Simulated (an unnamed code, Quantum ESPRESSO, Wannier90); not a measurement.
# straight chain of alternating Al and N, spacing 1.73 Å: Wannier functions and conductance, part 3 of 5

Aim: a Wannier model and the conductance steps that follow from it, for this wire: straight chain of alternating Al and N, spacing 1.73 Å.

Quantum ESPRESSO 7.5 and Wannier90 3.1.0; plane-wave DFT, PBE, GBRV ultrasoft pseudopotentials; cross-check by the unnamed code with PAW datasets.

So far. Step 2 (Ground state): The run needed 10 iterations to bring the estimated error under 1e-07 Ry.

### 6. Localisation, bands and conductance

Level of this step: maximally localised Wannier functions and ballistic conductance; plane-wave DFT, PBE, GBRV ultrasoft pseudopotentials (Wannier90).

After disentangling and localising, transport_mode = bulk builds principal layers from hoppings within dist_cutoff and counts open channels.

Input file wan.win:

```
num_wann = 8
num_bands = 18
num_iter = 200
num_print_cycles = 20
conv_tol = 1e-8
conv_window = 5
guiding_centres = true
dis_num_iter = 1500
dis_conv_tol = 1e-8
dis_win_min = -13.9034
dis_win_max = 6.0966
dis_froz_max = -1.4034
search_shells = 120
fermi_energy = -2.9034

transport = true
transport_mode = bulk
one_dim_axis = z
dist_cutoff = 17.21
dist_cutoff_mode = one_dim
tran_win_min = -4.0
tran_win_max = 2.0
tran_energy_step = 0.02

bands_plot = true
bands_num_points = 96
begin kpoint_path
G 0.0 0.0 0.0 Z 0.0 0.0 0.5
end kpoint_path

begin projections
Al:s;p
N:s;p
end projections

begin unit_cell_cart
ang
  8.0000000000 0.0000000000 0.0000000000
  0.0000000000 8.0000000000 0.0000000000
  0.0000000000 0.0000000000 3.4626000000
end unit_cell_cart

begin atoms_frac
  Al 0.0000000000 0.0000000000 0.0000000000
  N  0.0000000000 0.0000000000 0.5000000000
end atoms_frac

mp_grid = 1 1 10
begin kpoints
  0.0 0.0 0.0000000000
  0.0 0.0 0.1000000000
  0.0 0.0 0.2000000000
  0.0 0.0 0.3000000000
  0.0 0.0 0.4000000000
  0.0 0.0 0.5000000000
  0.0 0.0 0.6000000000
  0.0 0.0 0.7000000000
  0.0 0.0 0.8000000000
  0.0 0.0 0.9000000000
end kpoints
```

On the command line:

```bash
$ OMP_NUM_THREADS=1 wannier90.x wan > wan.run.log
```

The program printed:

```text
[banner, memory and clock lines left out]
+---------------------------------------------------+
             |                                                   |
             |                   WANNIER90                       |
             |                                                   |
             +---------------------------------------------------+
             |                                                   |
             |        Welcome to the Maximally-Localized         |
             |        Generalized Wannier Functions code         |
             |                             |
             |                                                   |
             |                                                   |
             |  Wannier90 Developer Group:                       |
             |    Giovanni Pizzi    (EPFL)                       |
             |    Valerio Vitale    (Cambridge)                  |
             |    David Vanderbilt  (Rutgers University)         |
             |    Nicola Marzari    (EPFL)                       |
             |    Ivo Souza         (Universidad del Pais Vasco) |
             |    Arash A. Mostofi  (Imperial College London)    |
             |    Jonathan R. Yates (University of Oxford)       |
             |                                                   |
             |  For the full list of Wannier90 3.x authors,      |
             |  please check the code documentation and the      |
             |  README on the GitHub page of the code            |
             |                                                   |
             |                                                   |
             |                                                   |
             |  [ref] "Wannier90 as a community code:            |
             |        new features and applications",            |
             |        165902 (2020).                             |
             |            |
             |                                                   |
             |  in any publications arising from the use of      |
             |                                                   |
             |  [ref] "Maximally Localized Generalised Wannier   |
             |         Functions for Composite Energy Bands"     |
             |         N. Marzari and D. Vanderbilt              |
             |         Phys. Rev. B 56 12847 (1997)              |
             |                                                   |
             |  [ref] "Maximally Localized Wannier Functions     |
             |         for Entangled Energy Bands"               |
             |         I. Souza, N. Marzari and D. Vanderbilt    |
             |         Phys. Rev. B 65 035109 (2001)             |
             |                                                   |
             |                                                   |
             | Copyright (c) 1996-2020                           |
             |        The Wannier90 Developer Group and          |
             |        individual contributors                    |
             |                                                   |
             |      Release: 3.1.0        5th March    2020      |
             |                                                   |
             | This program is free software; you can            |
             | redistribute it and/or modify it under the terms  |
             | of the GNU General Public License as published by |
             | the Free Software Foundation; either version 2 of |
             | the License, or (at your option) any later version|
             |                                                   |
             | This program is distributed in the hope that it   |
             | will be useful, but WITHOUT ANY WARRANTY; without |
             | even the implied warranty of MERCHANTABILITY or   |
             | FITNESS FOR A PARTICULAR PURPOSE. See the GNU     |
             | General Public License for more details.          |
             |                                                   |
             | You should have received a copy of the GNU General|
             | Public License along with this program; if not,   |
             | write to the Free Software Foundation, Inc.,      |
             | 675 Mass Ave, Cambridge, MA 02139, USA.           |
             |                                                   |
             +---------------------------------------------------+
[date or host left out]
             +---------------------------------------------------+

 ******************************************************************************
 * -> Using CODATA 2006 constant values                                       *
 *    (                      *
 * -> Using Bohr value from CODATA                                            *
 ******************************************************************************

 Running in serial (with parallel executable)

                                    ------
                                    SYSTEM
                                    ------

                              Lattice Vectors (Ang)
                    a_1     8.000000   0.000000   0.000000
                    a_2     0.000000   8.000000   0.000000
                    a_3     0.000000   0.000000   3.462600

                   Unit Cell Volume:     221.60640  (Ang^3)

                        Reciprocal-Space Vectors (Ang^-1)
                    b_1     0.785398   0.000000   0.000000
                    b_2     0.000000   0.785398   0.000000
                    b_3     0.000000   0.000000   1.814586

 *----------------------------------------------------------------------------*
 |   Site       Fractional Coordinate          Cartesian Coordinate (Ang)     |
 +----------------------------------------------------------------------------+
 | Al   1   0.00000   0.00000   0.00000   |    0.00000   0.00000   0.00000    |
 | N    1   0.00000   0.00000   0.50000   |    0.00000   0.00000   1.73130    |
 *----------------------------------------------------------------------------*
                                ------------
                                K-POINT GRID
                                ------------

             Grid size =  1 x  1 x 10      Total points =   10

 *---------------------------------- MAIN ------------------------------------*
 |  Number of Wannier Functions               :                 8             |
 |  Number of Objective Wannier Functions     :                 8             |
 |  Number of input Bloch states              :                18             |
[...]
Cycle:     20
[...]
Sum of centres and spreads (  1.756069, -2.228269,  6.957504 )    20.67914713

     20    -0.197E+00     1.6298150732       20.6791471344       0.39  <-- CONV
        O_D=      0.8456385 O_OD=      4.4829544 O_TOT=     20.6791471 <-- SPRD
 Delta: O_D=  0.1275469E-01 O_OD= -0.2093308E+00 O_TOT= -0.1965761E+00 <-- DLTA
 Cycle:     40
[...]
Sum of centres and spreads (  1.070773, -2.017981,  6.923055 )    19.75552221

     40    -0.437E-01     0.9655618393       19.7555222131       0.40  <-- CONV
        O_D=      0.4618291 O_OD=      3.9431389 O_TOT=     19.7555222 <-- SPRD
 Delta: O_D= -0.2749982E+00 O_OD=  0.2313223E+00 O_TOT= -0.4367591E-01 <-- DLTA
 Cycle:     60
[...]
Sum of centres and spreads (  0.705444, -0.059293,  6.925392 )    18.89666512

     60    -0.101E-02     0.2191885900       18.8966651186       0.41  <-- CONV
        O_D=      0.0335426 O_OD=      3.5125683 O_TOT=     18.8966651 <-- SPRD
 Delta: O_D=  0.7037054E-03 O_OD= -0.1712577E-02 O_TOT= -0.1008872E-02 <-- DLTA
 Cycle:     80
[...]
Sum of centres and spreads (  0.754550, -0.032930,  6.925276 )    18.88736188

     80    -0.337E-04     0.0962887654       18.8873618841       0.42  <-- CONV
        O_D=      0.0397486 O_OD=      3.4970590 O_TOT=     18.8873619 <-- SPRD
 Delta: O_D=  0.4130855E-04 O_OD= -0.7499846E-04 O_TOT= -0.3368991E-04 <-- DLTA
 Cycle:    100
[...]
Sum of centres and spreads (  0.767836, -0.028360,  6.925210 )    18.88548205

    100    -0.472E-04     0.5050433167       18.8854820480       0.43  <-- CONV
        O_D=      0.0419904 O_OD=      3.4929374 O_TOT=     18.8854820 <-- SPRD
 Delta: O_D= -0.4813656E-04 O_OD=  0.9861206E-06 O_TOT= -0.4715044E-04 <-- DLTA

 Writing checkpoint file wan.chk... done

 Cycle:    120
[...]
Sum of centres and spreads (  0.769795, -0.026762,  6.925208 )    18.88516654

    120    -0.301E-04     0.1444312402       18.8851665369       0.44  <-- CONV
        O_D=      0.0423095 O_OD=      3.4923029 O_TOT=     18.8851665 <-- SPRD
 Delta: O_D=  0.4245342E-04 O_OD= -0.7254156E-04 O_TOT= -0.3008814E-04 <-- DLTA
 Cycle:    140
[...]
Sum of centres and spreads (  0.770390, -0.024533,  6.925208 )    18.88507609

    140    -0.201E-05     0.1060201329       18.8850760897       0.45  <-- CONV
        O_D=      0.0424091 O_OD=      3.4921127 O_TOT=     18.8850761 <-- SPRD
 Delta: O_D=  0.3692470E-05 O_OD= -0.5704270E-05 O_TOT= -0.2011800E-05 <-- DLTA
 Cycle:    160
[...]
Sum of centres and spreads (  0.771270, -0.024103,  6.925207 )    18.88495587

    160    -0.825E-06     0.2139484606       18.8849558719       0.45  <-- CONV
        O_D=      0.0425758 O_OD=      3.4918259 O_TOT=     18.8849559 <-- SPRD
 Delta: O_D=  0.1145103E-06 O_OD= -0.9390203E-06 O_TOT= -0.8245100E-06 <-- DLTA
 Cycle:    180
[...]
Sum of centres and spreads (  0.771687, -0.023261,  6.925207 )    18.88489446

    180    -0.871E-06     0.1407160863       18.8848944634       0.46  <-- CONV
        O_D=      0.0426502 O_OD=      3.4916900 O_TOT=     18.8848945 <-- SPRD
 Delta: O_D= -0.4013816E-06 O_OD= -0.4696795E-06 O_TOT= -0.8710611E-06 <-- DLTA
 Cycle:    200
[...]
Sum of centres and spreads (  0.771883, -0.023142,  6.925207 )    18.88486733

    200    -0.640E-06     0.1214466916       18.8848673325       0.47  <-- CONV
        O_D=      0.0426871 O_OD=      3.4916260 O_TOT=     18.8848673 <-- SPRD
 Delta: O_D= -0.2265460E-06 O_OD= -0.4131459E-06 O_TOT= -0.6396919E-06 <-- DLTA

 Writing checkpoint file wan.chk... done

 Final State
  WF centre and spread    1  (  0.254010, -1.012984,  0.000001 )     2.04378859
  WF centre and spread    2  (  0.017398, -0.028816,  1.731301 )     4.61001531
  WF centre and spread    3  ( -1.165020, -0.013897,  0.000002 )     2.22860779
  WF centre and spread    4  (  0.183997,  1.063685,  0.000002 )     2.08698809
  WF centre and spread    5  (  1.481921, -0.032406, -0.000002 )     5.06183069
  WF centre and spread    6  (  0.000479, -0.000056,  1.731303 )     0.88971601
  WF centre and spread    7  ( -0.000897,  0.000000,  1.731301 )     0.98279643
  WF centre and spread    8  ( -0.000005,  0.001331,  1.731298 )     0.98112443
  Sum of centres and spreads (  0.771883, -0.023142,  6.925207 )    18.88486733

         Spreads (Ang^2)       Omega I      =    15.350554226
        ================       Omega D      =     0.042687078
                               Omega OD     =     3.491626029
    Final Spread (Ang^2)       Omega Total  =    18.884867332

 Writing checkpoint file wan.chk... done

 *---------------------------------------------------------------------------*
 |                               PLOTTING                                    |
 *---------------------------------------------------------------------------*

 Translated centres
    translation centre in fractional coordinate:  0.000000  0.000000  0.250000
  WF centre     1  (  0.254010, -1.012984,  0.000001 )
  WF centre     2  (  0.017398, -0.028816,  1.731301 )
  WF centre     3  ( -1.165020, -0.013897,  0.000002 )
  WF centre     4  (  0.183997,  1.063685,  0.000002 )
  WF centre     5  (  1.481921, -0.032406, -0.000002 )
  WF centre     6  (  0.000479, -0.000056,  1.731303 )
  WF centre     7  ( -0.000897,  0.000000,  1.731301 )
  WF centre     8  ( -0.000005,  0.001331,  1.731298 )

 Calculating interpolated band-structure

 *---------------------------------------------------------------------------*
 |                              TRANSPORT                                    |
 *---------------------------------------------------------------------------*

 Calculation of Quantum Conductance and DoS: bulk mode

 Maximum imaginary part of the real-space Hamiltonian:     0.025845

     Maximum real part of the real-space Hamiltonian at each lattice point
            Lattice point R           Max |H_ij(R)|
                  -6                     0.000000
                  -5                     0.003128
                  -4                     0.039828
                  -3                     0.062514
                  -2                     0.133160
                  -1                     1.351886
                   0                     6.553748
                   1                     1.351886
                   2                     0.133160
                   3                     0.062514
                   4                     0.039828
                   5                     0.003128
                   6                     0.000000

 Number of unit cells inside the principal layer:     5
 Number of Wannier Functions inside the principal layer:    40

 Calculating quantum conductance and density of states... done

 All done: wannier90 exiting
[key lines of the parts left out:]
|  Fermi energy (eV)                         :            -2.903             |
```

This step gave:

- lead channels at the Fermi level, one spin: 0
- total spread: 18.88 Å²
- gauge-invariant spread: 15.35 Å²
- largest misfit to plane-wave levels between mesh points, inside the frozen window: 0.001690 eV

Per spin. The quantum conductance of the perfect wire, open channels by energy, zero at the Fermi level:

| energy (eV) | quantum conductance of the perfect wire, open channels |
| --- | --- |
| -4.000 | 1.000 |
| -3.800 | 1.000 |
| -3.600 | 4.8e-8 |
| -3.400 | 1.0e-9 |
| -3.200 | 0 |
| -3.000 | 0 |
| -2.800 | 0 |
| -2.600 | 0 |
| -2.400 | 0 |
| -2.200 | 2.00 |
| -2.000 | 2 |
| -1.800 | 2 |
| -1.600 | 2 |
| -1.400 | 2.00 |
| -1.200 | 1.1e-6 |
| -1.020 | 1.0e-9 |
| -0.800 | 0 |
| -0.600 | 0 |
| -0.400 | 0 |
| -0.200 | 0 |
| 0.000 | 0 |
| 0.200 | 0 |
| 0.400 | 1.0e-9 |
| 0.600 | 3.1e-8 |
| 0.800 | 1.000 |
| 1.000 | 1.000 |
| 1.200 | 1 |
| 1.400 | 1 |
| 1.600 | 1 |
| 1.800 | 1 |
| 2.000 | 1 |

Wannier functions:

| no. | x (Å) | y (Å) | z (Å) | spread (Å²) |
| --- | --- | --- | --- | --- |
| 1 | 0.254 | -1.013 | 1.00e-6 | 2.044 |
| 2 | 0.0174 | -0.02882 | 1.731 | 4.61 |
| 3 | -1.165 | -0.0139 | 2.00e-6 | 2.229 |
| 4 | 0.184 | 1.064 | 2.00e-6 | 2.087 |
| 5 | 1.482 | -0.03241 | -2.00e-6 | 5.062 |
| 6 | 4.79e-4 | -5.60e-5 | 1.731 | 0.8897 |
| 7 | -8.97e-4 | 0 | 1.731 | 0.9828 |
| 8 | -5.00e-6 | 0.001331 | 1.731 | 0.9811 |

The electronic bands at the labelled points (eV, zero at the Fermi level; v1 is the highest filled band, c1 the lowest empty one):

| point | v3 | v2 | v1 | c1 | c2 | c3 | c4 |
| --- | --- | --- | --- | --- | --- | --- | --- |
| Γ | -3.75 | -2.22 | -2.22 | 0.75 | 4.67 | 4.78 | 5.21 |
| halfway | -5.08 | -1.81 | -1.81 | 2.12 | 4.27 | 4.27 | 5.49 |
| Z | -6.14 | -1.25 | -1.25 | 3.10 | 3.10 | 3.96 | 5.84 |

The electronic bands as a text plot (rows in eV, shown from -6.1 to 5.0 only):

```
    4.8 |++++++++++++++++++++++++
    4.3 |                        +++++++
    3.8 |                               ++++++++        +++++++++
    3.4 |                                       +++++++++++++
    2.9 |                                   ++++++           ++++
    2.4 |                             ++++++
    2.0 |                       ++++++
    1.5 |                +++++++
    1.1 |      ++++++++++
    0.6 |++++++
    0.1 |
   -0.3 |
   -0.8 |
   -1.3 |                                       *****************
   -1.7 |                      *****************
   -2.2 |**********************
   -2.7 |
   -3.1 |
   -3.6 |******
   -4.0 |      *********
   -4.5 |               ********
   -5.0 |                       *******
   -5.4 |                              ********
   -5.9 |                                      ******************
         Γ                                                      Z
```

Bands and channels are those of the Wannier model: bands that were not projected, and all outside the frozen window, are missing or only approximate.

### 7. Neighbour list from wannier90 -pp, with dist_cutoff = 4.16

A sensitivity test on the input.

wan_w.win, as its differences from the input of step 6:

```diff
@@ -18,3 +18,3 @@
 one_dim_axis = z
-dist_cutoff = 17.21
+dist_cutoff = 4.16
 dist_cutoff_mode = one_dim
```

On the command line:

```bash
$ OMP_NUM_THREADS=1 wannier90.x -pp wan_w > wan_w.pp.log
```

### 8. Overlaps and projections

The follow-up step for that run.

Input file wan_w.p2w.in:

```
&inputpp
  prefix = 'nscf'
  outdir = './out'
  seedname = 'wan_w'
  write_mmn = .true.
  write_amn = .true.
  write_unk = .false.
/
```

On the command line:

```bash
$ OMP_NUM_THREADS=1 mpirun -n 2 pw2wannier90.x -in wan_w.p2w.in > wan_w.p2w.out
```

(Continued in part 4 of 5.)

[Logs are printed without paths, hosts, clocks, repeated set-up lines and the standing remarks that a program may print on its own settings, such as how far it seeks lower states.]

[Hosts, paths, dates, database ids (printed as entryN), source tags and the programs' standing remarks are cut or masked in the printed files.]

[Maps of the electrostatic potential energy from the unnamed code leave out the sawtooth potential of an applied field or a dipole correction, so their vacuum need not be flat; planar profiles and work functions include it.]
